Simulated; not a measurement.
# AlB3Sb4: rattling a relaxed structure

The structure comes from a generated guess, relaxed at this level; another structure or a mixture of phases may lie lower.

Method: DFT PBE, scalar-relativistic, plane waves, PAW. Settings: cutoff 420 eV, Γ-centred mesh 10×10×4 on the computed 8-atom cell, Gaussian smearing of 0.01 eV; no spin polarisation.

The cell below (8 atoms, space group P-4m2 (No. 115)) is relaxed within its symmetry.

```
Al B Sb
1.0
     3.86703    0.00000    0.00000
     0.00000    3.86703    0.00000
     0.00000    0.00000   11.22180
Al B Sb
1 3 4
Direct
  0.00000 0.00000 0.50000
  0.00000 0.00000 0.00000
  0.50000 0.50000 0.22924
  0.50000 0.50000 0.77076
  0.50000 0.00000 0.11479
  0.00000 0.50000 0.34428
  0.50000 0.00000 0.65572
  0.00000 0.50000 0.88521
```

For the test it was strained at random (σ = 1.5 % a component), the atoms were moved at random (σ = 0.15 Å), and all was relaxed again on a coarse 6×6×2 mesh (in the run’s order of axes) with 0.20 eV smearing, with no symmetry imposed.

Spin–orbit coupling, which can matter for Sb, is left out.

Q: Does it come back?

A: It returns, within 1 meV/atom of the unmoved cell on that mesh and with the same symmetry when read at 0.1 Å (Pm at 0.01 Å, so small strains and shifts remain). No instability shows in this cell; modes of other wave vectors, which need another repeat, aren't tested.

Wall-clock times with 8 atoms in the input, where recorded: PBE single point, 6.7 s; PBE cell relaxation (2 runs), 80 to 89 s each. They ran on one thread of Intel Xeon 6975P-C (Granite Rapids). The times give a sense of scale, and aren't a controlled comparison. The hosts were shared with other jobs. The program was a development build.
